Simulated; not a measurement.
Computed with DFT PBE, scalar-relativistic, plane waves, PAW. All cells share a 420 eV cutoff and Γ-centred k meshes spaced about 0.3 Å⁻¹ or finer (0.25 for metals, 2π included). No spin polarisation.

Temperature and zero-point effects are left out.

Two forms of Zr3H were relaxed alike.

1.

```cif
data_structure
_symmetry_space_group_name_H-M 'P3m1'
_symmetry_Int_Tables_number 156
_cell_length_a 3.1893
_cell_length_b 3.1893
_cell_length_c 8.1702
_cell_angle_alpha 90.000
_cell_angle_beta 90.000
_cell_angle_gamma 120.000
_cell_volume 71.97
loop_
_atom_site_label
_atom_site_type_symbol
_atom_site_symmetry_multiplicity
_atom_site_Wyckoff_symbol
_atom_site_fract_x
_atom_site_fract_y
_atom_site_fract_z
_atom_site_occupancy
Zr1 Zr 1 b 0.33333 0.66667 0.96743 1
Zr2 Zr 1 c 0.66667 0.33333 0.27767 1
Zr3 Zr 1 c 0.66667 0.33333 0.63687 1
H1 H 1 a 0.00000 0.00000 0.79457 1
```

2.

```cif
data_structure
_symmetry_space_group_name_H-M 'P6_322'
_symmetry_Int_Tables_number 182
_cell_length_a 5.6165
_cell_length_b 5.6165
_cell_length_c 5.2364
_cell_angle_alpha 90.000
_cell_angle_beta 90.000
_cell_angle_gamma 120.000
_cell_volume 143.05
loop_
_atom_site_label
_atom_site_type_symbol
_atom_site_symmetry_multiplicity
_atom_site_Wyckoff_symbol
_atom_site_fract_x
_atom_site_fract_y
_atom_site_fract_z
_atom_site_occupancy
Zr1 Zr 6 g 0.67048 0.67048 0.00000 1
H1 H 2 c 0.33333 0.66667 0.25000 1
```

Task: Which would you expect to be lower, and how large is the difference?

Result: Cell 2 is lower, by 45 meV/atom. Cell 1 has space group P3m1 (No. 156), 18.0 Å³/atom and no gap on its mesh; cell 2 has space group P6_322 (No. 182), 17.9 Å³/atom and no gap. Counting Zr atoms around H (those within 1.25 times the shortest such distance or 1.15 times the sum of covalent radii), cell 1 and cell 2 both have H 6. Both come from trial cells of a structure search, whose lowest cell (Cmc2_1, 18.3 Å³/atom) lies 37 meV/atom below the lower of the two.

With hydrogen, zero-point motion can shift such differences by 10 meV/atom or more. Trial moments fell under 0.15 μB along the way in P3m1 and P6_322; another start might hold them. With atoms moved at random, cell 2 (by 14 meV/atom) fell into a lower structure. Cell 1 had no clear such test and can be a saddle point. Some types were kept out of the candidates beforehand, so the set may lack a known form.

Wall time of the runs with 4 to 8 atoms in the input, where recorded: PBE single point (2 runs), 4.4 to 25 s each; PBE cell relaxation (3 runs), 33 s to 2.2 min each. They ran on one thread of Intel Xeon 6975P-C (Granite Rapids). Launch command: `dft run input.yaml --threads 1 --pin off --max-ram 2560MiB --backend cpu --events-out ev --progress --plain --runs-dir out`. Each time covers all that its run computed. The hosts were shared, and the program was a development build.
